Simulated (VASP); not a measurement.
# CdO: relaxation of cell and atoms with LDA

Crystal: CdO.

```
CELL_PARAMETERS angstrom
3.60000 0.00000 0.00000
-1.80000 3.11769 0.00000
0.00000 0.00000 5.60000
ATOMIC_POSITIONS crystal
Cd 0.33333 0.66667 0.00000
Cd 0.66667 0.33333 0.50000
O 0.33333 0.66667 0.38000
O 0.66667 0.33333 0.88000
```

Measurements of this composition are mostly on another form, of space group No. 225.

| Property | Result |
| --- | --- |
| Program | VASP 6.6.1 |
| Task | relaxation of cell and atoms |
| Functional | LDA |
| Potentials or basis | VASP PAW LDA potentials, release 64 (Cd, O) |
| Cutoff | 600 eV |
| k mesh | 8 × 8 × 5 |
| Occupations | fermi-dirac, width 0.05 eV |
| Spin | no spin polarisation |
| Further INCAR settings | ALGO = Normal; EDIFF = 1e-06; IBRION = 2; EDIFFG = -0.005; NSW = 40; ISIF = 3 |

* Relaxed volume: 15.69 Å³/atom
* Relaxed cell: a = 3.601 Å, b = 3.601 Å, c = 5.587 Å, α = 90.00°, β = 90.00°, γ = 120.00°
* Space group after relaxing (to 0.05 Å): P6_3mc (No. 186)
* Energy gained by relaxing: 6.3 meV/atom
* Ionic steps: 13
* Pressure after relaxing: 0.0 GPa
* Band gap on the k mesh: none (metal or under the smearing width)

The path:
```
step  energy change (eV)  largest force (eV/Å)  pressure (GPa)  volume (Å³)
   1              0.0000                0.4218            0.18        62.85
   2             -0.0191                0.1344           -0.21        63.00
   3             -0.0238                0.0166           -0.21        62.96
   4             -0.0238                0.0241           -0.19        62.96
   5             -0.0240                0.0218            0.10        62.79
   6             -0.0240                0.0211            0.09        62.79
   7             -0.0241                0.0161            0.08        62.80
   8             -0.0245                0.0001            0.01        62.82
   9             -0.0247                0.0288           -0.13        62.85
  10             -0.0247                0.0259           -0.11        62.84
  11             -0.0249                0.0187           -0.11        62.81
  12             -0.0250                0.0039           -0.08        62.75
  13             -0.0250                0.0014           -0.03        62.74
```

Final structure:
```cif
data_structure
_symmetry_space_group_name_H-M 'P 1'
_symmetry_Int_Tables_number 1
_cell_length_a 3.6011
_cell_length_b 3.6011
_cell_length_c 5.5868
_cell_angle_alpha 90.000
_cell_angle_beta 90.000
_cell_angle_gamma 120.000
_cell_volume 62.74
loop_
_atom_site_label
_atom_site_type_symbol
_atom_site_fract_x
_atom_site_fract_y
_atom_site_fract_z
_atom_site_occupancy
Cd1 Cd 0.33333 0.66667 0.99387 1
Cd2 Cd 0.66667 0.33333 0.49387 1
O1 O 0.33333 0.66667 0.38613 1
O2 O 0.66667 0.33333 0.88613 1
```

Levels at points of the mesh, in eV from the Fermi level:
```csv
k point,band 15,band 16,band 17,band 18,band 19,band 20,band 21,band 22
"(0.00, 0.00, 0.00)",-0.76,-0.40,-0.21,-0.06,-0.06,3.91,6.66,11.53
"(0.50, 0.00, 0.00)",-2.54,-2.13,-1.12,-0.94,4.31,5.55,7.04,7.08
```

It took 2.4 min on 1 thread of AMD EPYC 9R45 (Zen 5), with other jobs on the host, peak memory 0.16 GiB.
